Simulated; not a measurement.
ZrBrF: relaxation step by step

The guess for ZrBrF was made by a generator: random cell by space group and Wyckoff sites (P4/mmm, No. 123). The dimensions are guesses.

```cif
data_structure
_symmetry_space_group_name_H-M 'P 1'
_symmetry_Int_Tables_number 1
_cell_length_a 4.1797
_cell_length_b 4.1797
_cell_length_c 3.9248
_cell_angle_alpha 90.000
_cell_angle_beta 90.000
_cell_angle_gamma 90.000
_cell_volume 68.57
loop_
_atom_site_label
_atom_site_type_symbol
_atom_site_fract_x
_atom_site_fract_y
_atom_site_fract_z
_atom_site_occupancy
Zr1 Zr 0.00000 0.00000 0.00000 1
Br1 Br 0.00000 0.00000 0.50000 1
F1 F 0.50000 0.50000 0.50000 1
```

Computed with DFT PBE, scalar-relativistic, plane waves, PAW. Cutoff 420 eV, Gaussian smearing, Γ-centred meshes. Cell and atoms relax first on a coarse mesh and then on a finer one. In between, the cell is made exact in the group found at 0.06 Å. In metals the finer mesh still leaves noise of several meV/atom or more. The steps can't lower the symmetry of their start. Collinear spin is switched on along the way, since trial moments persisted in a coarse test.

Steps on the 4×4×4 mesh (3 atoms, 12 steps). The free energy counts from the last step; the plane-wave basis is renewed at times, which shifts energy and pressure.

```csv
step,ΔF (meV/atom),V (Å³/atom),P (GPa)
1,2588.5,22.86,61.29
2,1493.9,23.92,39.69
3,803.1,24.90,23.67
4,387.0,25.69,12.15
5,159.8,25.72,4.51
6,85.1,25.41,0.57
7,69.4,23.16,1.97
8,64.9,24.29,0.02
9,64.7,24.20,0.02
10,7.8,24.20,2.26
11,0.9,24.89,-0.22
12,0.0,24.89,-0.20
```

The relaxed structure, after a last relaxation on the converged mesh:

```cif
data_structure
_symmetry_space_group_name_H-M 'P4/mmm'
_symmetry_Int_Tables_number 123
_cell_length_a 3.8409
_cell_length_b 3.8409
_cell_length_c 4.9964
_cell_angle_alpha 90.000
_cell_angle_beta 90.000
_cell_angle_gamma 90.000
_cell_volume 73.71
loop_
_atom_site_label
_atom_site_type_symbol
_atom_site_symmetry_multiplicity
_atom_site_Wyckoff_symbol
_atom_site_fract_x
_atom_site_fract_y
_atom_site_fract_z
_atom_site_occupancy
Zr1 Zr 1 a 0.00000 0.00000 0.00000 1
Br1 Br 1 b 0.00000 0.00000 0.50000 1
F1 F 1 d 0.50000 0.50000 0.50000 1
```

The symmetry stays P4/mmm (No. 123). The volume per atom grows by 7.5 %, from 22.9 to 24.6 Å³. The shortest distance goes from 1.96 Å (Zr–Br) to 2.50 Å (Zr–Br). The ratio c/a of the conventional cell changes by a factor of 1.39. The energy falls by about 2.6 eV/atom (the start's value is from the coarse mesh). Zr is surrounded by 2 Br at 2.50 Å; Br has 2 Zr at 2.50 Å and 4 F at 2.72 Å; F has 4 Br at 2.72 Å (long contacts).

For ZrBrF, the volume per atom is 24.57 Å³. The density is 4.28 g/cm³. The energy over the elements is −0.22 eV/atom, the gap on the 12×12×10 mesh of the 3-atom cell is 0 eV (a metal) and the net moment per atom is 0.00 μB. The moment by site is all under 0.1 μB.

Energies over the elements count from the elements' standard structures at the same level (F₂ as a molecule), with no fitted energy shifts. The references include crystalline Br.

The last run used collinear spin and Gaussian smearing of 0.10 eV. The reference form of Br is held partly by dispersion forces, which this level lacks. A structure relaxed within its symmetry needn't be a true minimum. In all, the 4 runs took 2.6 min on 1 thread of Intel(R) Xeon(R) Platinum 8488C (Sapphire Rapids) (shared host). Another cell of ZrBrF relaxed alike but without spin, in Pmmn, lies 1.59 eV/atom lower, so this cell isn't the stable form at this level. Site moments count only spheres around the atoms; the net moment includes the space between them.
